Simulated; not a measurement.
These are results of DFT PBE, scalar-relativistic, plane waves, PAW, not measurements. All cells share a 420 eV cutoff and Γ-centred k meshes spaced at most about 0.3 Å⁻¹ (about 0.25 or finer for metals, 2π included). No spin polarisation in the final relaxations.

These are static total energies at zero pressure.

Two relaxed structures of LaO2F2:

1. Space group P-6m2 (No. 187), hexagonal, a = 4.444 Å, c = 4.681 Å. Around La lie 2 F at 2.34 Å, 3 F at 2.57 Å and 6 O at 2.65 Å; O is surrounded by 1 O at 1.35 Å, 3 F at 2.65 Å and 3 La at 2.65 Å; F on its first site is surrounded by 2 La at 2.34 Å; F on its second site is surrounded by 3 La at 2.57 Å and 6 O at 2.65 Å.

2. Space group P-3m1 (No. 164), trigonal, a = 3.908 Å, c = 6.525 Å. Around La lie 6 O at 2.56 Å and 6 F at 2.66 Å; O has 3 F at 2.27 Å, 3 La at 2.56 Å and 1 F at 2.62 Å; F has 3 O at 2.27 Å, 1 O at 2.62 Å and 3 La at 2.66 Å.

Question: Which form is favoured at zero pressure, and by what margin per atom?

Answer: Cell 1 is lower, by 1.11 eV/atom. Cell 1 has space group P-6m2 (No. 187), 16.0 Å³/atom and no gap on its mesh; cell 2 has space group P-3m1 (No. 164), 17.3 Å³/atom and no gap. Counting F or O atoms around La (for each partner element, those within 1.25 times its shortest distance or 1.15 times the sum of covalent radii, where it is the nearest in units of that sum or under 1.3), cell 1 has La 11 and cell 2 has La 12. Cell 1 holds O–O pairs (shortest 1.35 Å, as in superoxide); in cell 2 the shortest O–O distance is 3.31 Å. Both come from invented guesses.

No dispersion correction is applied, so the spacing and binding between layers, chains or molecules are poorly described (P-3m1), and this can change margins and order among such cells. In P-6m2, P-3m1 an odd number of electrons in the primitive cell allows no gap without spin; a larger cell or a magnetic state could open one. A magnetic state wasn't ruled out in cells without spin, among them P-6m2, P-3m1. Cells relaxed within their symmetry can be saddle points.

Of two of the runs behind this (PBE cell relaxation; inputs of 5 atoms), the shorter took 1.9 min of wall time and the longer 3.1 min, on one thread of AMD EPYC 7R43 (Zen 3). Launch command: `dft run input.yaml --threads 1 --pin off --max-ram 2560MiB --backend cpu --events-out ev --progress --plain --runs-dir out`. The hosts were shared with other jobs. The program was a development build.
